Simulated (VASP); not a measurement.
# Au: grain boundary Sigma 5(210)

Au, interface, 40 atoms in the cell. PBE, bicrystal; PAW potentials Au (PBE set).

Boundary: Sigma 5(210).

## Input

INCAR.step1:
```
ALGO = Normal
EDIFF = 1E-7
EDIFFG = -0.005
ENCUT = 350
IBRION = 2
ISIF = 3
ISMEAR = 1
KPAR = 4
LASPH = True
LCHARG = False
LREAL = False
LWAVE = False
NELM = 100
NSW = 30
PREC = Accurate
SIGMA = 0.15
```

INCAR.step2, as INCAR.step1 but for:
```
- EDIFF = 1E-7
- EDIFFG = -0.005
- IBRION = 2
- ISIF = 3
- NSW = 30
+ EDIFF = 1E-6
```

INCAR.step3, as INCAR.step2 but for:
```
- LREAL = False
+ EDIFFG = -0.03
+ IBRION = 2
+ ISIF = 3
+ LATTICE_CONSTRAINTS = .FALSE. .FALSE. .TRUE.
+ LREAL = Auto
+ NCORE = 1
+ NSW = 50
```

KPOINTS.step1:
```
k-points
0
Gamma
  14 14 14
```

KPOINTS.step2:
```
k-points
0
Gamma
  15 15 15
```

KPOINTS.step3:
```
k-points
0
Gamma
  8 4 1
```

POSCAR.step1:
```
Au
1.0
    0.0000000000      2.0350000000      2.0350000000
    2.0350000000      0.0000000000      2.0350000000
    2.0350000000      2.0350000000      0.0000000000
Au
1
Direct
    0.0000000000      0.0000000000      0.0000000000
```

POSCAR.step2:
```
Au
1.0
    0.0000000000      2.0737778685      2.0737778685
    2.0737778685      0.0000000000      2.0737778685
    2.0737778685      2.0737778685      0.0000000000
Au
1
Direct
    0.0000000000      0.0000000000      0.0000000000
```

POSCAR.step3:
```
Au
1.0
    4.1475557371      0.0000000000      0.0000000000
    0.0000000000      9.2742165686      0.0000000000
    0.0000000000      0.0000000000     19.0484331371
Au
40
Direct
    0.0000000000      0.9000000000      0.1460626680
    0.0000000000      0.8000000000      0.2921253370
    0.0000000000      0.7000000000      0.4381880050
    0.5000000000      0.9000000000      0.3895004490
    0.0000000000      0.6000000000      0.0973751120
    0.0000000000      0.5000000000      0.2434377800
    0.0000000000      0.4000000000      0.3895004490
    0.5000000000      0.8000000000      0.0486875560
    0.5000000000      0.7000000000      0.1947502240
    0.5000000000      0.6000000000      0.3408128930
    0.0000000000      0.3000000000      0.0486875560
    0.0000000000      0.2000000000      0.1947502240
    0.0000000000      0.1000000000      0.3408128930
    0.5000000000      0.5000000000      0.0000000000
    0.5000000000      0.4000000000      0.1460626680
    0.5000000000      0.3000000000      0.2921253370
    0.5000000000      0.2000000000      0.4381880050
    0.0000000000      0.0000000000      0.0000000000
    0.5000000000      0.1000000000      0.0973751120
    0.5000000000      0.0000000000      0.2434377800
    0.5000000000      0.5000000000      0.4868755610
    0.0000000000      0.0000000000      0.4868755610
    0.0000000000      0.9000000000      0.8408128930
    0.0000000000      0.8000000000      0.6947502240
    0.0000000000      0.7000000000      0.5486875560
    0.5000000000      0.9000000000      0.5973751120
    0.0000000000      0.6000000000      0.8895004490
    0.0000000000      0.5000000000      0.7434377800
    0.0000000000      0.4000000000      0.5973751120
    0.5000000000      0.8000000000      0.9381880050
    0.5000000000      0.7000000000      0.7921253370
    0.5000000000      0.6000000000      0.6460626680
    0.0000000000      0.3000000000      0.9381880050
    0.0000000000      0.2000000000      0.7921253370
    0.0000000000      0.1000000000      0.6460626680
    0.5000000000      0.4000000000      0.8408128930
    0.5000000000      0.3000000000      0.6947502240
    0.5000000000      0.2000000000      0.5486875560
    0.5000000000      0.1000000000      0.8895004490
    0.5000000000      0.0000000000      0.7434377800
```

Commands (each step's output is kept before the next begins):
```
cat potpaw_PBE.64/Au/POTCAR > POTCAR
cp INCAR.step1 INCAR
cp KPOINTS.step1 KPOINTS
cp POSCAR.step1 POSCAR
mpirun -np 4 vasp_std > vasp.out
rm WAVECAR CHG
cp INCAR.step2 INCAR
cp KPOINTS.step2 KPOINTS
cp POSCAR.step2 POSCAR
mpirun -np 4 vasp_std > vasp.out
rm WAVECAR CHG
cp INCAR.step3 INCAR
cp KPOINTS.step3 KPOINTS
cp POSCAR.step3 POSCAR
mpirun -np 4 vasp_std > vasp.out
```

## Result

- Boundary energy (J/m²): 0.41
- Excess volume per area (Å): 0.46
- Boundary area a cell (Å²): 38.47
- Atoms: 40

Limits: one relative shift of the grains was tried, so another may lie lower; the crystal and the boundary were run on different k meshes, whose errors don't cancel in full.

VASP 6.6.1 took 8902 s on 4 cores (Intel Xeon 6975P-C (Granite Rapids)), a shared host.
